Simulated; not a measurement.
**Na2Nb2O, before and after**

Recipe of this trial structure of Na2Nb2O: random cell by space group and Wyckoff sites (P4/mmm, No. 123). The dimensions are guesses.

start.cif

```cif
data_structure
_symmetry_space_group_name_H-M 'P 1'
_symmetry_Int_Tables_number 1
_cell_length_a 3.6116
_cell_length_b 3.6116
_cell_length_c 7.7805
_cell_angle_alpha 90.000
_cell_angle_beta 90.000
_cell_angle_gamma 90.000
_cell_volume 101.48
loop_
_atom_site_label
_atom_site_type_symbol
_atom_site_fract_x
_atom_site_fract_y
_atom_site_fract_z
_atom_site_occupancy
Na1 Na 0.00000 0.00000 0.00000 1
Na2 Na 0.50000 0.50000 0.50000 1
Nb1 Nb 0.50000 0.50000 0.75043 1
Nb2 Nb 0.50000 0.50000 0.24957 1
O1 O 0.50000 0.50000 0.00000 1
```

The calculation used DFT PBE, scalar-relativistic, plane waves, PAW. Cutoff 420 eV, Gaussian smearing, Γ-centred meshes. Cell and atoms relax first on a coarse mesh and then on a finer one. In between, the cell is made exact in the group found at 0.06 Å. In metals the finer mesh still leaves noise of several meV/atom or more. The steps can't lower the symmetry of their start. No spin polarisation.

end.cif

```cif
data_structure
_symmetry_space_group_name_H-M 'P 1'
_symmetry_Int_Tables_number 1
_cell_length_a 2.9988
_cell_length_b 2.9988
_cell_length_c 10.6449
_cell_angle_alpha 90.000
_cell_angle_beta 90.000
_cell_angle_gamma 90.000
_cell_volume 95.73
loop_
_atom_site_label
_atom_site_type_symbol
_atom_site_fract_x
_atom_site_fract_y
_atom_site_fract_z
_atom_site_occupancy
Na1 Na 0.00000 0.00000 0.00000 1
Na2 Na 0.50000 0.50000 0.50000 1
Nb1 Nb 0.50000 0.50000 0.80609 1
Nb2 Nb 0.50000 0.50000 0.19391 1
O1 O 0.50000 0.50000 0.00000 1
```

The symmetry stays P4/mmm (No. 123). The volume per atom shrinks by 5.7 %, from 20.3 to 19.1 Å³. The shortest distance goes from 1.94 Å (Nb–O) to 2.06 Å (Nb–O). The ratio c/a of the conventional cell changes by a factor of 1.65. The energy falls by about 1.6 eV/atom (the start's value is from the coarse mesh).

| Property | Result |
| --- | --- |
| Volume per atom | 19.15 Å³ |
| Density | 4.30 g/cm³ |
| Energy over the elements | +0.05 eV/atom |
| Gap on the 12×12×4 mesh of the 5-atom cell | 0 eV (a metal) |

The zero of energy is the elements' standard structures at the same level (O₂ as a molecule); no fitted shifts are applied. It can't be a ground state, since the elements alone are lower.

The last run used Gaussian smearing of 0.10 eV. The cell is a metal run without spin; a magnetic state may lie lower. A structure relaxed within its symmetry needn't be a true minimum. In all, the 3 runs took 4.1 min on 1 thread of Intel(R) Xeon(R) Processor @ 2.50GHz (Skylake/Cascade Lake) (shared host). Another cell of Na2Nb2O relaxed alike, in P-3m1, lies 133 meV/atom lower, so this cell isn't the stable form at this level.
